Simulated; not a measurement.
Input

```yaml
crystal:
  lattice:
    - [4.9770980212, 0.0, 0.0]
    - [-2.4885490106, 4.3102933235, 0.0]
    - [0.0, 0.0, 2.9012103242]
  atoms:
    - { symbol: As, position: [1.0, 1.0, 0.0] }
    - { symbol: As, position: [0.3333333333, 0.6666666667, 0.5] }
    - { symbol: As, position: [0.6666666667, 0.3333333333, 0.5] }
hamiltonian:
  xc: pbe
  pseudopotentials:
    kind: paw
    paw:
      As: "pseudopotentials/As.paw"
basis:
  ecutwfc: 420
  fft_grid_basis: typed
kpoints:
  mp_grid: { grid: [10, 10, 15], shift: [0, 0, 0] }
magnetization:
  spin_polarized: false
scf:
  occupations: { method: fermi_dirac, width: 0.1 }
output:
  stress: true
```

Output

```
Engine: dft, x86_64-unknown-linux-gnu
Pseudopotentials: kind: paw
Pseudopotential: As, paw, valence charge 15, recommended cutoff 420 eV (normal) 
Functional definition: PBE
  parameter kappa = 0.804
  parameter beta = 0.06672455060314922
  exchange = pbe_x(kappa = kappa, mu = beta*pi^2/3)
  correlation = pbe_c(beta = beta)
Crystal: 3 atoms, lattice volume = 62.239 Å³
Basis set: ecut = 420 eV, 1251 PW (Γ)
Bands: 27, of which v1, the nominal top of the filled ones, is band 23 counted from 1 (22 counted from 0)
Symmetry: 24 space group operations
Space group: P6/mmm (ITA 191), of the structure as read, at distance tolerance 4.0e-5 Å
k-points: 112 of 1500
Non-local potential: As, projectors of the file, l = 0: 2, l = 1: 2, l = 2: 3, l = 3: 1
PAW form: soft (Blöchl's): semilocal exchange-correlation on the pseudo side does not see the compensation charge
PAW one-centre angular grid: As, 590 points (default); XC on 64 Gauss nodes
Initial density: superposition of atomic densities (neutral atoms: chi_scale 0, normalization atom), corrected by the library's trained network
Initial wavefunctions: pseudopotential atomic-orbital guess
Functional: x = pbe(κ = 0.804, μ = 0.2195149727645171), c = pbe(β = 0.06672455060314922)
SCF iter   1: F=—  HF=-14567.011577 eV  |F-HF|=—  |Δ(HF+E_count)|=         —  Δρ=1.97e-3  dr2=4.48e-3  ethr=1.77e-3  ⟨swp⟩=5.3  Hψ=11118  notcnv=0
SCF iter   2: F=—  HF=-14567.010874 eV  |F-HF|=—  |Δ(HF+E_count)|=   7.03e-4  Δρ=1.02e-3  dr2=9.59e-4  ethr=9.95e-6  ⟨swp⟩=1.6  Hψ=4256  notcnv=0
SCF iter   3: F=—  HF=-14567.010979 eV  |F-HF|=—  |Δ(HF+E_count)|=   1.05e-4  Δρ=3.27e-4  dr2=8.18e-5  ethr=2.13e-6  ⟨swp⟩=2.0  Hψ=4211  notcnv=0
SCF iter   4: F=—  HF=-14567.010968 eV  |F-HF|=—  |Δ(HF+E_count)|=   1.08e-5  Δρ=1.39e-4  dr2=7.45e-6  ethr=1.82e-7  ⟨swp⟩=2.0  Hψ=4436  notcnv=0
SCF iter   5: F=—  HF=-14567.010970 eV  |F-HF|=—  |Δ(HF+E_count)|=   1.94e-6  Δρ=2.17e-5  dr2=3.07e-7  ethr=1.66e-8  ⟨swp⟩=2.0  Hψ=4439  notcnv=0
SCF iter   6: F=-14567.010970 eV  HF=-14567.010970 eV  |F-HF|=2.69e-9  |Δ(HF+E_count)|=   4.75e-8  Δρ=6.52e-6  dr2=2.99e-8  ethr=2.22e-10  ⟨swp⟩=4.0  Hψ=10988  notcnv=0
SCF 1 converged in 6 iterations: F = -14567.010970 eV  dr2 = 2.99e-8
SCF converged after 6 iterations
Free energy (F): -14567.010970 eV
Harris-Foulkes:  -14567.010970 eV  (|F-HF|=2.69e-9)
Internal energy: -14566.947872 eV  (E = F + TS)
E sigma→0 (E₀):  -14566.979421 eV
Entropy (-TS):   -0.063099 eV (-21.033 meV/atom)
Fermi energy:    11.008794 eV
--- Per-component energies (eV) ---
  E_band       = -676.790640
  E_kinetic    = 302.223714
  E_local      = -4603.321251  (includes V_loc(G=0)·N_el)
  E_nonlocal   = -2013.236726
  E_hartree    = 2585.716979
  E_xc         = -235.788599
  E_vxc        = -235.062463  (∫ρ·V_xc dr)
  E_paw        = -5502.258026  (= ΣΔE_a)
  E_vpaw       = 701.177129  (= ΣTr[D̂ρ^β])
  E_aug_tail   = 0.000028  (compensation charges beyond the density's cutoff)
  E_ewald      = -5100.283991
  E_smearing   = -0.063099  (= −TS)
  E_closure    = 0.000000  (closes the sum)
  Σ components = -14567.010970   (vs F -14567.010970, Δ=0.00e0)
--- Stress (GPa, compression-positive) ---
       -4.916236      -0.000000       0.000000
       -0.000000      -4.916236       0.000000
        0.000000       0.000000      -5.509583
  P = ⅓ Tr σ = -5.1140 GPa (-51.140 kbar)
```

Time and hardware: the PBE equation of state behind this (3 atoms in its input) needed 14 s of wall time on one thread (processor not recorded). The program was a development build.
